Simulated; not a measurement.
Input

```yaml
crystal:
  lattice:
    - [2.5295732266, 0.0, 0.0]
    - [-1.2647866133, 2.1906746749, 0.0]
    - [0.0, 0.0, 9.5032937774]
  atoms:
    - { symbol: P, position: [1.0, 1.0, 0.0] }
    - { symbol: P, position: [1.0, 1.0, 0.5] }
    - { symbol: P, position: [0.3333333333, 0.6666666667, 0.25] }
    - { symbol: P, position: [0.6666666667, 0.3333333333, 0.75] }
hamiltonian:
  xc: rpbe
  pseudopotentials:
    kind: paw
    paw:
      P: "pseudopotentials/P.paw"
basis:
  ecutwfc: 420
  fft_grid_basis: typed
kpoints:
  mp_grid: { grid: [15, 15, 4], shift: [0, 0, 0] }
magnetization:
  spin_polarized: false
scf:
  occupations: { method: fermi_dirac, width: 0.1 }
  lower_state_search: "off"
output:
  stress: true
```

Output

```
Engine: dft, x86_64-unknown-linux-gnu
Pseudopotentials: kind: paw
Pseudopotential: P, paw, valence charge 5, recommended cutoff 420 eV (normal) 
Functional definition: RPBE
  parameter kappa = 0.804
  parameter beta = 0.06672455060314922
  exchange = rpbe_x(kappa = kappa, mu = beta*pi^2/3)
  correlation = pbe_c(beta = beta)
Crystal: 4 atoms, lattice volume = 52.662 Å³
Basis set: ecut = 420 eV, 1033 PW (Γ)
Bands: 14, of which v1, the nominal top of the filled ones, is band 10 counted from 1 (9 counted from 0)
Symmetry: 24 space group operations
Space group: P63/mmc (ITA 194), of the structure as read, at distance tolerance 3.7e-5 Å
k-points: 81 of 900
Non-local potential: P, projectors of the file, l = 0: 2, l = 1: 2, l = 2: 2
PAW form: soft (Blöchl's): semilocal exchange-correlation on the pseudo side does not see the compensation charge
PAW frozen core: P, regenerated for the run's functional, and the local potential with it (the file was generated under x = pbe(κ = 0.804, μ = 0.2195149727645171), c = pbe(β = 0.06672455060314922))
PAW one-centre angular grid: P, 110 points (default); XC on 64 Gauss nodes
Initial density: superposition of atomic densities (neutral atoms: chi_scale 0, normalization atom), corrected by the library's trained network
Initial wavefunctions: pseudopotential atomic-orbital guess
Functional: x = rpbe, c = pbe(β = 0.06672455060314922)
SCF iter   1: F=—  HF=-3031.953228 eV  |F-HF|=—  |Δ(HF+E_count)|=         —  Δρ=4.25e-3  dr2=7.19e-3  ethr=1.77e-3  ⟨swp⟩=6.4  Hψ=15851  notcnv=0  defer=1
automatic band count: the SCF goes on with 18 bands, as 14 were too few: the levels above may hold too much charge
SCF iter   2: F=—  HF=-3031.951956 eV  |F-HF|=—  |Δ(HF+E_count)|=   1.27e-3  Δρ=2.51e-3  dr2=2.60e-3  ethr=3.59e-5  ⟨swp⟩=1.4  Hψ=2308  notcnv=0  defer=1
SCF iter   3: F=—  HF=-3031.951355 eV  |F-HF|=—  |Δ(HF+E_count)|=   6.02e-4  Δρ=1.92e-4  dr2=1.92e-5  ethr=1.30e-5  ⟨swp⟩=2.3  Hψ=2181  notcnv=0  defer=1
SCF iter   4: F=—  HF=-3031.951345 eV  |F-HF|=—  |Δ(HF+E_count)|=   1.03e-5  Δρ=3.19e-5  dr2=3.22e-7  ethr=9.61e-8  ⟨swp⟩=2.3  Hψ=2169  notcnv=0  defer=1
iter 5 did not close the SCF: its close was put off for the readings that it lacked (scf_convergence_deferred on its scf_iter line)
SCF iter   5: F=-3031.951344 eV  HF=-3031.951344 eV  |F-HF|=2.11e-8  |Δ(HF+E_count)|=   2.54e-7  Δρ=8.87e-6  dr2=4.01e-8  ethr=1.61e-9  ⟨swp⟩=2.0  Hψ=2181  notcnv=0  defer=1
SCF iter   6: F=-3031.951344 eV  HF=-3031.951344 eV  |F-HF|=2.90e-10  |Δ(HF+E_count)|=   1.30e-8  Δρ=1.11e-6  dr2=5.94e-10  ethr=2.00e-10  ⟨swp⟩=1.8  Hψ=4233  notcnv=0
SCF 1 converged in 6 iterations: F = -3031.951344 eV  dr2 = 5.94e-10
SCF converged after 6 iterations
Free energy (F): -3031.951344 eV
Harris-Foulkes:  -3031.951344 eV  (|F-HF|=2.90e-10)
Internal energy: -3031.886220 eV  (E = F + TS)
E sigma→0 (E₀):  -3031.918782 eV
Entropy (-TS):   -0.065125 eV (-16.281 meV/atom)
Fermi energy:    12.830651 eV
--- Per-component energies (eV) ---
  E_band       = 119.116976
  E_kinetic    = 287.488614
  E_local      = -45.065966  (includes V_loc(G=0)·N_el)
  E_nonlocal   = 131.499406
  E_hartree    = 10.444050
  E_xc         = -249.054823
  E_vxc        = -247.547027  (∫ρ·V_xc dr)
  E_paw        = -2289.215956  (= ΣΔE_a)
  E_vpaw       = -28.146119  (= ΣTr[D̂ρ^β])
  E_aug_tail   = 0.000013  (compensation charges beyond the density's cutoff)
  E_ewald      = -877.859356
  E_core_change = -0.122200  (= ΣΔE_core)
  E_smearing   = -0.065125  (= −TS)
  E_closure    = -0.000000  (closes the sum)
  Σ components = -3031.951344   (vs F -3031.951344, Δ=0.00e0)
--- Stress (GPa, compression-positive) ---
       15.372581       0.000000       0.000000
        0.000000      15.372581       0.000000
        0.000000       0.000000      10.852117
  P = ⅓ Tr σ = 13.8658 GPa (138.658 kbar)
```

Run time: the RPBE equation of state behind this (4 atoms in its input) took 2.1 s of wall time on 2 threads of Intel Xeon Platinum 8259CL (Skylake/Cascade Lake). The host was shared, so the time is rough. The program was a development build.
